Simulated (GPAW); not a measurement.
The system is PrS.

```
Pr S
1.0
     0.00000    3.10300    3.10300
     3.10300    0.00000    3.10300
     3.10300    3.10300    0.00000
Pr S
1 1
Direct
  0.00000 0.00000 0.00000
  0.25000 0.25000 0.25000
```

The cell comes from a database or a generator and needn't be the stable form of this composition.

Base run:

- Program: GPAW 26.7.0
- Functional: PBE
- Potentials or basis: GPAW PAW data sets (gpaw-data 1.2.1)
- Cutoff: 800 eV
- Basis: pw
- k mesh: 5 × 5 × 5
- Occupations: gaussian, width 0.05 eV
- Spin: collinear spin, random start
- Starting moments: [1.3, 0.0] μB
- Hubbard terms: Pr f U = 3 eV

Its results: band gap on the k mesh none (metal or under the smearing width); pressure 6.1 GPa; net moment 3.00 μB per cell.

The run is repeated on the same cell with these changes: spin from collinear spin, random start to collinear spin, zero start; moments at the start from [1.3, 0.0] to [0.0, 0.0]. What comes out?

Band gap on the k mesh none (metal or under the smearing width); pressure 3.8 GPa; net moment 0.00 μB per cell.

Caveats: one-centre terms of the f shell are cut off; the magnetic or orbital state may not be the lowest; spin-orbit coupling is left out, which moves the levels of the heavy elements; the run has no moments, though such compounds are often magnetic (some runs); a magnetic state may lie lower (some runs).

Cost: of two timed runs behind this (PBE+U single point; inputs of 2 atoms), the shorter took 46 s of wall time and the longer 52 s, on one thread of Arm Neoverse V2. The hosts were shared with other jobs.
